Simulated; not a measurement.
# YbO (zincblende structure)

The computed numbers are results of PBE, scalar-relativistic (no spin polarisation) in a plane-wave PAW code at 420 eV, Γ-centred 12×12×12 mesh, 0.05 eV Gaussian smearing. The datasets are the program's generated set soft_2.

```cif
data_structure
_symmetry_space_group_name_H-M 'P 1'
_symmetry_Int_Tables_number 1
_cell_length_a 3.6938
_cell_length_b 3.6938
_cell_length_c 3.6938
_cell_angle_alpha 60.000
_cell_angle_beta 60.000
_cell_angle_gamma 60.000
_cell_volume 35.64
loop_
_atom_site_label
_atom_site_type_symbol
_atom_site_fract_x
_atom_site_fract_y
_atom_site_fract_z
_atom_site_occupancy
Yb1 Yb 0.00000 0.00000 0.00000 1
O1 O 0.25000 0.25000 0.25000 1
```

The start was a prototype's sites filled with these elements. The Crystallography Open Database lists the compound in space group Fm-3m (rock salt), so this is a trial structure.

The cell above was scaled in volume, its shape and atoms being fixed by the lattice's symmetry. Energies are counted from the cell above.

The cell is relaxed to zero pressure at this level.

| V (Å³/atom) | ΔE (meV/atom) | P from the stress (GPa) |
| --- | --- | --- |
| 16.838 | 16.24 | 5.57 |
| 17.106 | 8.34 | 3.89 |
| 17.462 | 2.00 | 1.84 |
| 17.818 | 0.00 | 0.00 |
| 18.175 | 1.86 | -1.65 |
| 18.531 | 7.24 | -3.14 |
| 19.066 | 21.07 | -5.10 |
| 19.600 | 40.93 | -6.77 |

Task: Do the energies and the pressures agree? Compare −ΔE/ΔV between neighbouring points (1 meV/Å³ = 0.1602 GPa) with the mean of their pressures.

Result: 
```
interval (Å³/atom)  −ΔE/ΔV (GPa)  mean P (GPa)
    16.84 to 17.11           4.7           4.7
    17.11 to 17.46           2.8           2.9
    17.46 to 17.82           0.9           0.9
    17.82 to 18.17          -0.8          -0.8
    18.17 to 18.53          -2.4          -2.4
    18.53 to 19.07          -4.1          -4.1
    19.07 to 19.60          -6.0          -5.9
```
They differ by 0.02 GPa at most.

Task: What do the two routes give for V0, B0 and B0′?

Result: A third-order Birch–Murnaghan fit of the energies: V0 = 17.82 Å³/atom, B0 = 87 GPa, B0′ = 4.4. A polynomial of P in ln V, with B = −dP/d ln V at P = 0: V0 = 17.82 Å³/atom, B0 = 87 GPa, B0′ = 4.3.

B0·V0 = 87.3 GPa × 17.82 Å³ = 9.71 eV/atom sets the scale: near the minimum ΔE ≈ ½ B0 V0 x², with x = V/V0 − 1, and a pressure of 0.9 GPa squeezes the volume by about 1 %. At the ends of the curve: x = −5.5 % predicts 14.7 meV/atom and the run gives 16.2; x = +10.0 % predicts 48.6 meV/atom and the run gives 40.9. The lopsidedness is anharmonic: atoms resist being pushed together more than being pulled apart.

Scalar-relativistic only: spin–orbit splittings of the heavy atoms' levels are missing.

Time and hardware: 8 of the runs behind this (PBE single point; inputs of 2 atoms) took 3 to 21 s of wall time each (median 3.6 s), on 2 threads of Arm Neoverse V1. Launch command: `dft run input.yaml --threads 2 --pin off --max-ram 2662MiB --backend cpu --events-out ev --progress --plain --runs-dir out`. The hosts were shared, so the times are rough. The program was a development build.
